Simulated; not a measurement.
Level of theory: DFT PBE, scalar-relativistic, plane waves, PAW. All cells share a 420 eV cutoff and Γ-centred k meshes spaced at most about 0.3 Å⁻¹ (about 0.25 or finer for metals, 2π included). No spin polarisation.

All energies are static (0 K, no zero-point motion).

Two relaxed structures of Cd2Hg3Se5:

A.

```cif
data_structure
_symmetry_space_group_name_H-M 'R3m:H'
_symmetry_Int_Tables_number 160
_cell_length_a 4.4102
_cell_length_b 4.4102
_cell_length_c 53.9550
_cell_angle_alpha 90.000
_cell_angle_beta 90.000
_cell_angle_gamma 120.000
_cell_volume 908.81
loop_
_atom_site_label
_atom_site_type_symbol
_atom_site_symmetry_multiplicity
_atom_site_Wyckoff_symbol
_atom_site_fract_x
_atom_site_fract_y
_atom_site_fract_z
_atom_site_occupancy
Cd1 Cd 3 a 0.00000 0.00000 0.00025 1
Cd2 Cd 3 a 0.33333 0.66667 0.06621 1
Hg1 Hg 3 a 0.66667 0.33333 0.13288 1
Hg2 Hg 3 a 0.00000 0.00000 0.19998 1
Hg3 Hg 3 a 0.33333 0.66667 0.26721 1
Se1 Se 3 a 0.00000 0.00000 0.05009 1
Se2 Se 3 a 0.33333 0.66667 0.11602 1
Se3 Se 3 a 0.66667 0.33333 0.18304 1
Se4 Se 3 a 0.00000 0.00000 0.25018 1
Se5 Se 3 a 0.33333 0.66667 0.31748 1
```

B.

```cif
data_structure
_symmetry_space_group_name_H-M 'I-4m2'
_symmetry_Int_Tables_number 119
_cell_length_a 4.4106
_cell_length_b 4.4106
_cell_length_c 31.1453
_cell_angle_alpha 90.000
_cell_angle_beta 90.000
_cell_angle_gamma 90.000
_cell_volume 605.87
loop_
_atom_site_label
_atom_site_type_symbol
_atom_site_symmetry_multiplicity
_atom_site_Wyckoff_symbol
_atom_site_fract_x
_atom_site_fract_y
_atom_site_fract_z
_atom_site_occupancy
Cd1 Cd 4 e 0.50000 0.50000 0.20070 1
Hg1 Hg 4 e 0.50000 0.50000 0.39906 1
Hg2 Hg 2 b 0.50000 0.50000 0.00000 1
Se1 Se 4 f 0.00000 0.50000 0.05047 1
Se2 Se 4 f 0.50000 0.00000 0.15149 1
Se3 Se 2 c 0.00000 0.50000 0.25000 1
```

**Question.** Which placement of the atoms is lower in energy, and by how much?

**Answer.** They are level within the accuracy (under 1 meV/atom apart). The two share one framework of sites and differ in which element sits where. A has Cd and Hg ordered on zinc blende sites, space group R3m (No. 160), 30.3 Å³/atom and no gap on its mesh; B has Cd and Hg ordered on zinc blende sites, space group I-4m2 (No. 119), 30.3 Å³/atom and no gap. Counting Se atoms around Cd and Hg (those within 1.25 times the shortest such distance or 1.15 times the sum of covalent radii, 1.27 where that leaves under three), A and B both have Cd 4, Hg 4. In A, Cd on its first site has 4 Se at 2.69 Å; around Hg on its first site lie 4 Se at 2.70–2.71 Å; Se on its first site has 4 Cd at 2.69 Å; 7 more sites not described. In B, Cd is surrounded by 4 Se at 2.69 Å; Hg on a site of symmetry 2mm is surrounded by 4 Se at 2.71 Å; Se on a site of symmetry 2mm is surrounded by 4 Hg at 2.71 Å; 3 more sites not described. Both come from invented guesses. Shaken at random and relaxed again, B came back.

For metals, differences of a few meV/atom aren't resolved. Spin–orbit coupling, which can matter for Hg, is left out. Cells without such a test can be saddle points.
